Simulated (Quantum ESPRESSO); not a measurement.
# KF (Carobbiite): modes at Γ and the response to a field

Which modes does KF (Carobbiite) have at the zone centre?

Method: DFT LDA, scalar-relativistic, plane waves, PseudoDojo norm-conserving pseudopotentials, in Quantum ESPRESSO 7.5.

### Step 1. The starting structure

It takes space group Fm-3m (No. 225, cubic). The conventional cell has a = 5.344 Å, b = 5.344 Å, c = 5.344 Å, α = 90.00°, β = 90.00°, γ = 90.00°. Nearest to K lie 6 F at 2.67 Å. F has 6 K at 2.67 Å nearest. Farther neighbours and most contacts between anions are not listed.

### Step 2. A first look

Before anything dear is run, a loose run with smearing shows whether this is a metal and how far the cell is from rest.

Input file probe.in:

```
&CONTROL
  calculation = 'scf'
  prefix      = 'x'
  outdir      = './tmp'
  pseudo_dir  = './pseudo'
  tprnfor     = .true.
  tstress     = .true.
  verbosity   = 'high'
/
&SYSTEM
  ibrav       = 0
  nat         = 2
  ntyp        = 2
  ecutwfc     = 92.0
  occupations = 'smearing'
  smearing    = 'gaussian'
  degauss     = 0.01
/
&ELECTRONS
  conv_thr         = 1.0d-07
  mixing_beta      = 0.7
  electron_maxstep = 100
/
ATOMIC_SPECIES
 K      39.0983  K.upf
 F      18.9984  F.upf
CELL_PARAMETERS angstrom
    -2.671850000    0.000000000    2.671850000
     0.000000000    2.671850000    2.671850000
    -2.671850000    2.671850000    0.000000000
ATOMIC_POSITIONS crystal
 K      0.000000000   0.000000000   0.000000000
 F      0.500000000   0.500000000   0.500000000
K_POINTS automatic
 6 6 6 0 0 0
```

Command:

```
$ OMP_NUM_THREADS=1 mpirun -n 4 pw.x -nk 4 -in probe.in > probe.out
```

Log:

```text
[banners, grids, parts of the stress and lines that vanish by symmetry left out]
Program PWSCF v.7.5
     Message from routine setup:
     using ibrav=0 with symmetry is DISCOURAGED, use correct ibrav instead
[...]
kinetic-energy cutoff     =      92.0000  Ry
     charge density cutoff     =     368.0000  Ry
     scf convergence threshold =      1.0E-07
[...]
Exchange-correlation= SLA  PW   NOGX NOGC
                           (   1   4   0   0   0   0   0)
[...]
48 Sym. Ops., with inversion, found
[...]
(     0          1          0      )
                  (     0          0          1      )
[...]
(  0.0000000  1.0000000  0.0000000 )
                  ( -0.0000000 -0.0000000  1.0000000 )
[...]
(     1          0         -1      )
                  (     0          0         -1      )
[...]
( -0.0000000 -1.0000000 -0.0000000 )
[...]
(     0          1         -1      )
                  (     0          1          0      )
[...]
( -1.0000000  0.0000000  0.0000000 )
                  (  0.0000000  1.0000000 -0.0000000 )
[...]
number of k points=    16  Gaussian smearing, width (Ry)=  0.0100
[...]
End of self-consistent calculation
[...]
the Fermi energy is     5.4869 ev
!    total energy              =    -109.22949905 Ry
[...]
convergence has been achieved in   7 iterations
[...]
atom    1 type  1   force =    -0.00000000    0.00000000    0.00000000
     atom    2 type  2   force =     0.00000000   -0.00000000   -0.00000000
[...]
Total force =     0.000000     Total SCF correction =     0.000000
[...]
total   stress  (Ry/bohr**3)                   (kbar)     P=      -35.84
[...]
XML data file, charge density, pseudopotentials, collected wavefunctions

   JOB DONE.
```

It took 3.8 s on 4 MPI ranks of Arm Neoverse V1, shared host; 15 s of CPU time.

This step gave:

```yaml
volume_per_atom: 19.07 Å³
pressure: -3.584 GPa
gap_on_the_k_mesh: 5.821 eV
```

A gap of 5.8 eV opens on this mesh, so the crystal is taken as an insulator; the start stands at -3.6 GPa.

### Step 3. Relaxation

The relaxation runs at a cutoff a fifth above that of the response, since stress converges more slowly with the basis than frequencies do. Forces and stress are brought to rest with tight thresholds.

Input file relax.in:

```
&CONTROL
  calculation   = 'vc-relax'
  prefix        = 'x'
  outdir        = './tmp'
  pseudo_dir    = './pseudo'
  tprnfor       = .true.
  tstress       = .true.
  forc_conv_thr = 2.0d-05
  etot_conv_thr = 1.0d-07
  nstep         = 40
/
&SYSTEM
  ibrav       = 0
  nat         = 2
  ntyp        = 2
  ecutwfc     = 110
  occupations = 'fixed'
  nbnd        = 10
/
&ELECTRONS
  conv_thr         = 1.0d-11
  mixing_beta      = 0.7
  electron_maxstep = 100
/
&IONS
/
&CELL
  press_conv_thr = 0.2
/
ATOMIC_SPECIES
 K      39.0983  K.upf
 F      18.9984  F.upf
CELL_PARAMETERS angstrom
    -2.671850000    0.000000000    2.671850000
     0.000000000    2.671850000    2.671850000
    -2.671850000    2.671850000    0.000000000
ATOMIC_POSITIONS crystal
 K      0.000000000   0.000000000   0.000000000
 F      0.500000000   0.500000000   0.500000000
K_POINTS automatic
 8 8 8 0 0 0
```

Command:

```
$ OMP_NUM_THREADS=1 mpirun -n 4 pw.x -nk 4 -in relax.in > relax.out
```

Log:

```text
[banners, grids, parts of the stress and lines that vanish by symmetry left out]
[banner, memory and clock lines left out]
Program PWSCF v.7.5

[...]
kinetic-energy cutoff     =     110.0000  Ry
     charge density cutoff     =     440.0000  Ry
     scf convergence threshold =      1.0E-11
[...]
energy convergence thresh.=      1.0E-07
     force convergence thresh. =      2.0E-05
     press convergence thresh. =      2.0E-01
     Exchange-correlation= SLA  PW   NOGX NOGC
                           (   1   4   0   0   0   0   0)
[...]
48 Sym. Ops., with inversion, found
[...]
number of k points=    29
[...]
End of self-consistent calculation
[...]
highest occupied, lowest unoccupied level (ev):     1.0873    6.9077
!    total energy              =    -109.22952176 Ry
[...]
convergence has been achieved in  11 iterations
[...]
atom    1 type  1   force =    -0.00000000    0.00000000    0.00000000
     atom    2 type  2   force =     0.00000000    0.00000000    0.00000000
     Total force =     0.000000     Total SCF correction =     0.000000
[...]
total   stress  (Ry/bohr**3)                   (kbar)     P=      -35.68
[...]
number of bfgs steps    =   0
[...]
CELL_PARAMETERS (angstrom)
[...]
ATOMIC_POSITIONS (crystal)
K                0.0000000000        0.0000000000        0.0000000000
F                0.5000000000        0.5000000000        0.5000000000
[...]
New effective cutoffs (rho, wfc):  443.62  111.34
[...]
End of self-consistent calculation
[...]
highest occupied, lowest unoccupied level (ev):     1.2160    7.1300
!    total energy              =    -109.23057687 Ry
[...]
convergence has been achieved in   7 iterations
[...]
atom    1 type  1   force =     0.00000000    0.00000000    0.00000000
     atom    2 type  2   force =     0.00000000    0.00000000   -0.00000000
     Total force =     0.000000     Total SCF correction =     0.000000
[...]
total   stress  (Ry/bohr**3)                   (kbar)     P=      -30.91
[...]
number of bfgs steps    =   1
[...]
WARNING: bfgs curvature condition failed, Theta= 0.935
[...]
CELL_PARAMETERS (angstrom)
[...]
ATOMIC_POSITIONS (crystal)
K                0.0000000000        0.0000000000        0.0000000000
F                0.5000000000        0.5000000000        0.5000000000
[...]
New effective cutoffs (rho, wfc):  451.85  113.41
[...]
End of self-consistent calculation
[...]
highest occupied, lowest unoccupied level (ev):     1.4169    7.4765
!    total energy              =    -109.23183609 Ry
[...]
convergence has been achieved in   9 iterations
[...]
atom    1 type  1   force =     0.00000000    0.00000000    0.00000000
     atom    2 type  2   force =     0.00000000    0.00000000    0.00000000
     Total force =     0.000000     Total SCF correction =     0.000000
[...]
total   stress  (Ry/bohr**3)                   (kbar)     P=      -22.72
[...]
number of bfgs steps    =   2
[...]
CELL_PARAMETERS (angstrom)
[...]
ATOMIC_POSITIONS (crystal)
[...]
New effective cutoffs (rho, wfc):  464.63  116.62
[...]
End of self-consistent calculation
[...]
total   stress  (Ry/bohr**3)                   (kbar)     P=       -7.69
[...]
number of bfgs steps    =   3
[...]
CELL_PARAMETERS (angstrom)
[...]
ATOMIC_POSITIONS (crystal)
[...]
New effective cutoffs (rho, wfc):  471.10  118.24
[...]
End of self-consistent calculation
[...]
highest occupied, lowest unoccupied level (ev):     1.9025    8.3126
!    total energy              =    -109.23301241 Ry
[...]
convergence has been achieved in   9 iterations
[...]
atom    1 type  1   force =    -0.00000000    0.00000000   -0.00000000
     atom    2 type  2   force =    -0.00000000   -0.00000000   -0.00000000
     Total force =     0.000000     Total SCF correction =     0.000000
[...]
total   stress  (Ry/bohr**3)                   (kbar)     P=        1.06
[...]
number of bfgs steps    =   4
[...]
CELL_PARAMETERS (angstrom)
[...]
ATOMIC_POSITIONS (crystal)
[...]
New effective cutoffs (rho, wfc):  470.32  118.05
[...]
End of self-consistent calculation
[...]
highest occupied, lowest unoccupied level (ev):     1.8823    8.2779
!    total energy              =    -109.23301441 Ry
[...]
convergence has been achieved in   8 iterations
[...]
atom    1 type  1   force =     0.00000000    0.00000000    0.00000000
     atom    2 type  2   force =     0.00000000    0.00000000   -0.00000000
     Total force =     0.000000     Total SCF correction =     0.000000
[...]
total   stress  (Ry/bohr**3)                   (kbar)     P=       -0.04
[...]
number of bfgs steps    =   5
[...]
small trust_radius: resetting bfgs history
[...]
CELL_PARAMETERS (angstrom)
[...]
ATOMIC_POSITIONS (crystal)
[...]
New effective cutoffs (rho, wfc):  470.33  118.05
[...]
End of self-consistent calculation
[...]
highest occupied, lowest unoccupied level (ev):     1.8825    8.2782
!    total energy              =    -109.23301441 Ry
[...]
convergence has been achieved in   3 iterations
[...]
atom    1 type  1   force =    -0.00000000   -0.00000000    0.00000000
     atom    2 type  2   force =     0.00000000   -0.00000000    0.00000000
     Total force =     0.000000     Total SCF correction =     0.000000
[...]
total   stress  (Ry/bohr**3)                   (kbar)     P=       -0.03
[...]
bfgs converged in   7 scf cycles and   6 bfgs steps
[...]
End of BFGS Geometry Optimization
     Final enthalpy           =    -109.2330144083 Ry
     File ./tmp/x.bfgs deleted, as requested
[...]
CELL_PARAMETERS (angstrom)
[...]
ATOMIC_POSITIONS (crystal)
K               -0.0000000000        0.0000000000        0.0000000000
F                0.5000000000        0.5000000000        0.5000000000
[...]
Final scf calculation at the relaxed structure.
[...]
kinetic-energy cutoff     =     110.0000  Ry
     charge density cutoff     =     440.0000  Ry
     scf convergence threshold =      1.0E-13
[...]
press convergence thresh. =      2.0E-01
     Exchange-correlation= SLA  PW   NOGX NOGC
                           (   1   4   0   0   0   0   0)
[...]
48 Sym. Ops., with inversion, found
[...]
number of k points=    29
[...]
c_bands:  1 eigenvalues not converged
     c_bands:  1 eigenvalues not converged
[...]
End of self-consistent calculation
[...]
highest occupied, lowest unoccupied level (ev):     1.8825    8.2782
!    total energy              =    -109.23301161 Ry
[...]
convergence has been achieved in  12 iterations
[...]
atom    1 type  1   force =     0.00000000    0.00000000    0.00000000
     atom    2 type  2   force =     0.00000000    0.00000000    0.00000000
     Total force =     0.000000     Total SCF correction =     0.000000
[...]
total   stress  (Ry/bohr**3)                   (kbar)     P=       -0.01
[...]
XML data file, charge density, pseudopotentials, collected wavefunctions
```

It took 55 s on 4 MPI ranks.

The steps of the relaxation:

```
step  energy less that of the first step (eV)  largest force (eV/Å)  pressure (GPa)  volume (Å³)
   1                                   0.0000                0.0000           -3.57        38.15
   2                                  -0.0144                0.0000           -3.09        37.46
   3                                  -0.0315                0.0000           -2.27        36.44
   4                                  -0.0460                0.0000           -0.77        34.95
   5                                  -0.0475                0.0000            0.11        34.23
   6                                  -0.0475                0.0000            0.00        34.31
   7                                  -0.0475                0.0000            0.00        34.31
   8                                  -0.0475                0.0000            0.00        34.31
```

```
conventional cell, symmetrised  before  after   change
                         a (Å)   5.344  5.158   -3.5 %
                         b (Å)   5.344  5.158   -3.5 %
                         c (Å)   5.344  5.158   -3.5 %
              volume (Å³/atom)   19.07  17.16  -10.1 %
```

The relaxed structure:

```
CELL_PARAMETERS angstrom
-2.57913 0.00000 2.57913
0.00000 2.57913 2.57913
-2.57913 2.57913 0.00000
ATOMIC_POSITIONS crystal
K 0.00000 0.00000 0.00000
F 0.50000 0.50000 0.50000
```

The last row of the table of steps is pw.x's closing run on a basis chosen anew for the final cell, so its energy can jump.

This step gave:

```
volume per atom   : 17.16 Å³
pressure          : -0.001 GPa
gap on the k-mesh : 6.396 eV
```

The volume changes by -10.1 % from the cell with which this run began.

### Step 4. Ground state

Perturbation theory inherits every error of the wavefunctions, so the threshold is set near the limit of the arithmetic. With a gap, occupations are fixed, which also allows the response to an electric field.

Input file scf.in:

```
&CONTROL
  calculation = 'scf'
  prefix      = 'x'
  outdir      = './tmp'
  pseudo_dir  = './pseudo'
  tprnfor     = .true.
  tstress     = .true.
/
&SYSTEM
  ibrav       = 0
  nat         = 2
  ntyp        = 2
  ecutwfc     = 92.0
  occupations = 'fixed'
  nbnd        = 10
/
&ELECTRONS
  conv_thr         = 1.0d-12
  mixing_beta      = 0.7
  electron_maxstep = 100
/
ATOMIC_SPECIES
 K      39.0983  K.upf
 F      18.9984  F.upf
CELL_PARAMETERS angstrom
    -2.579131831    0.000000000    2.579131831
     0.000000000    2.579131831    2.579131831
    -2.579131831    2.579131831    0.000000000
ATOMIC_POSITIONS crystal
 K      0.000000000   0.000000000   0.000000000
 F      0.500000000   0.500000000   0.500000000
K_POINTS automatic
 8 8 8 0 0 0
```

Command:

```
$ OMP_NUM_THREADS=1 mpirun -n 4 pw.x -nk 4 -in scf.in > scf.out
```

Log:

```text
[banners, grids, parts of the stress and lines that vanish by symmetry left out]
[banner, memory and clock lines left out]
Program PWSCF v.7.5

[...]
kinetic-energy cutoff     =      92.0000  Ry
     charge density cutoff     =     368.0000  Ry
     scf convergence threshold =      1.0E-12
[...]
Exchange-correlation= SLA  PW   NOGX NOGC
                           (   1   4   0   0   0   0   0)
[...]
48 Sym. Ops., with inversion, found
[...]
number of k points=    29
[...]
End of self-consistent calculation
[...]
highest occupied, lowest unoccupied level (ev):     1.8825    8.2782
!    total energy              =    -109.23298898 Ry
[...]
convergence has been achieved in  11 iterations
[...]
atom    1 type  1   force =    -0.00000000   -0.00000000   -0.00000000
     atom    2 type  2   force =     0.00000000    0.00000000    0.00000000
     Total force =     0.000000     Total SCF correction =     0.000000
[...]
total   stress  (Ry/bohr**3)                   (kbar)     P=       -0.07
[...]
XML data file, charge density, pseudopotentials, collected wavefunctions
```

It took 7.7 s on 4 MPI ranks.

Read from the output:

```yaml
pressure: -0.007000 GPa
```

The cell stands at -0.0070 GPa, close enough for phonons.

(Continued in part 2 of 4.)

[Host names and launcher messages were left out of these logs when they were recorded.]

[Logs are printed without paths, hosts, clocks, repeated set-up lines and the standing remarks that a program may print on its own settings, such as how far it seeks lower states.]

[Hosts, paths, dates, database ids (printed as entryN), source tags and the programs' standing remarks are cut or masked in the printed files.]
